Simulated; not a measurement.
BeZnSe2 as one 4-atom ordering (P-4m2) on the zincblende lattice at its r2SCAN geometry, run in a PAW code at 3 levels of theory. These are computed values for a non-magnetic cell that may be hypothetical; none is a measurement.

The PBE+SOC input:
```yaml
crystal:
  lattice:
    - [3.8131242794, 0.0, 0.0]
    - [0.0, 3.8131242794, 0.0]
    - [0.0, 0.0, 5.465989279]
  atoms:
    - { symbol: Be, position: [0.0, 0.0, 0.0] }
    - { symbol: Se, position: [0.0, 0.5, 0.2249968801] }
    - { symbol: Zn, position: [0.5, 0.5, 0.5] }
    - { symbol: Se, position: [0.5, 0.0, 0.7750031199] }
kpoints:
  mp_grid: { grid: [6, 6, 6] }
  band_path:
    path:
      - [0.0, 0.0, 0.0]
      - [0.0, 0.5, 0.0]
      - [0.5, 0.5, 0.0]
      - [0.0, 0.0, 0.5]
      - [0.0, 0.5, 0.5]
      - [0.5, 0.5, 0.5]
    npoints: 1
hamiltonian:
  xc: pbe
scf:
  occupations: { method: fixed }
  n_extra_bands: 10
magnetization:
  noncollinear: true
  spin_orbit: true
output:
  forces: true
  stress: true
  eigenvalues: true
```

Main results, then, where recorded, the levels near the gap in eV from the Fermi energy (columns number the bands from 0), one row a point of the path (Γ, X, M, Z, R, A):
```
Crystal: 4 atoms, lattice volume = 79.475 Å³
Symmetry: 8 space group operations + 8 with time reversal
Magnetic group: BNS 115.284 (UNI 944)
```
```
Basis set: ecut = 420 eV, 1539 PW (Γ)
Bands: 56, of which v1, the nominal top of the filled ones, is band 46 counted from 1 (45 counted from 0)
k-points: 40 of 216 (time reversal used)
Free energy (F): -14353.233090 eV
Fermi energy:    7.123178 eV
--- Forces (eV/Å), atoms counted from 1 ---
  atom   1  Be      0.00000      0.00000      0.00000
  atom   2  Se      0.00000      0.00000    -0.16794
  atom   3  Zn      0.00000      0.00000      0.00000
  atom   4  Se      0.00000      0.00000      0.16794
--- Stress (GPa, compression-positive) ---
        1.508628       0.000000       0.000000
        0.000000       1.508628       0.000000
        0.000000       0.000000       1.682242
  P = ⅓ Tr σ = 1.5665 GPa (15.665 kbar)
```
```tsv
band_40	band_41	band_42	band_43	band_44	band_45	band_46	band_47	band_48	band_49	band_50	band_51
-0.554	-0.554	-0.140	-0.140	0.000	0.000	2.272	2.272	2.640	2.640	3.737	3.737
-2.877	-2.877	-1.716	-1.716	-0.807	-0.807	4.128	4.128	4.858	4.858	5.984	5.984
-2.613	-2.613	-2.553	-2.553	-2.319	-2.319	2.590	2.590	2.607	2.607	2.793	2.793
-2.102	-2.102	-1.211	-1.211	-1.080	-1.080	3.119	3.119	4.155	4.155	4.647	4.647
-1.263	-1.263	-1.132	-1.132	-0.680	-0.680	2.644	2.644	3.365	3.365	5.382	5.382
-3.309	-3.309	-3.127	-3.127	-3.112	-3.112	5.506	5.506	5.533	5.533	5.747	5.747
```

The PBE+SOC gap is direct at Γ: 2.27 eV.

r2SCAN. Against the first input these blocks differ (the band path and keys that only write files left aside):
```yaml
hamiltonian:
  xc: r2scan
scf:
  occupations: { method: fixed }
  n_extra_bands: 5
```
(magnetization left out)

```
Basis set: ecut = 500 eV, 1979 PW (Γ)
Bands: 28, of which v1, the nominal top of the filled ones, is band 23 counted from 1 (22 counted from 0)
k-points: 40 of 216 (time reversal used)
Free energy (F): -14378.729602 eV
Fermi energy:    6.716343 eV
--- Forces (eV/Å), atoms counted from 1 ---
  atom   1  Be      0.00000      0.00000      0.00000
  atom   2  Se      0.00000      0.00000    -0.00118
  atom   3  Zn      0.00000      0.00000      0.00000
  atom   4  Se      0.00000      0.00000      0.00118
--- Stress (GPa, compression-positive) ---
       -0.000073       0.000000       0.000000
        0.000000      -0.000073       0.000000
        0.000000       0.000000      -0.002986
  P = ⅓ Tr σ = -0.0010 GPa (-0.010 kbar)
```
```tsv
band_20	band_21	band_22	band_23	band_24	band_25
-0.295	0.000	0.000	3.016	3.208	4.317
-2.800	-1.625	-0.689	4.825	5.544	6.624
-2.506	-2.506	-2.268	3.132	3.132	3.361
-2.059	-1.038	-1.038	3.770	4.751	5.314
-1.156	-1.009	-0.591	3.325	4.029	6.052
-3.244	-3.053	-3.053	6.073	6.073	6.389
```

With r2SCAN the gap is 3.02 eV and direct, at Γ. The mean stress is close to zero (0.00 GPa).

Task: Another run on the same cell gave
```
Basis set: ecut = 420 eV, 1539 PW (Γ)
Bands: 28, of which v1, the nominal top of the filled ones, is band 23 counted from 1 (22 counted from 0)
k-points: 18 of 64 (time reversal used)
hybrid outer 1: dexx = +2.097e-2 eV, tail = 1.18e-4 eV
hybrid outer 2: dexx = +1.824e-6 eV, tail = 7.06e-8 eV, Δε = 2.99e-3 eV, ΔF = 6.36e-3 eV/Å
hybrid outer 3: dexx = +7.631e-10 eV, tail = 8.13e-10 eV, Δε = 9.32e-5 eV, ΔF = 6.12e-5 eV/Å
Free energy (F): -14356.231690 eV
Fermi energy:    6.022254 eV
--- Forces (eV/Å), atoms counted from 1 ---
  atom   1  Be      0.00000      0.00000      0.00000
  atom   2  Se      0.00000      0.00000    -0.15513
  atom   3  Zn      0.00000      0.00000      0.00000
  atom   4  Se      0.00000      0.00000      0.15513
--- Stress (GPa, compression-positive) ---
        0.496884       0.000000       0.000000
        0.000000       0.496884       0.000000
        0.000000       0.000000       0.280667
  P = ⅓ Tr σ = 0.4248 GPa (4.248 kbar)
```
```tsv
band_20	band_21	band_22	band_23	band_24	band_25
-0.254	0.000	0.000	4.181	4.315	5.533
-2.953	-1.685	-0.744	6.029	6.904	7.976
-2.658	-2.658	-2.396	4.263	4.263	4.662
-2.166	-1.107	-1.107	4.933	5.948	6.546
-1.194	-1.057	-0.646	4.590	5.185	7.322
-3.505	-3.231	-3.231	7.333	7.333	7.950
```
Which level of theory and mesh gave it?

Result: It is PBE0, judged by the exchange loop and the size of the gap (a near hybrid could fit too), on 4×4×4; the blocks that differ from the first input, but for the band path:
```yaml
kpoints:
  mp_grid: { grid: [4, 4, 4] }
hamiltonian:
  xc: pbe0
scf:
  occupations: { method: fixed }
  n_extra_bands: 5
```
(magnetization left out)
With PBE0 the gap is 4.18 eV and direct, at Γ. The mean stress, +0.4 GPa, is small, and the program warns that its thresholds are loose for a hybrid's stress.

Small level splittings and stresses of the hybrids carry the error of their coarser meshes.

Totals of different functionals, or with and without spin-orbit coupling, can't be compared.

Only the levels marked +SOC include spin-orbit coupling.

The meshes of the hybrids are coarse, so their gaps aren't converged to the digits shown.

Timing: 6 timed runs behind this (inputs of 4 atoms) took 8.9 to 93 s of wall time each (median 26 s), on 2 threads (processor not recorded). For example: PBE band structure, 8.9 s; r2SCAN single point, 11 s; PBE relaxation, 22 s; r2SCAN relaxation, 32 s; PBE0 single point, 93 s. The times give a sense of scale, and aren't a controlled comparison. The program was a development build.
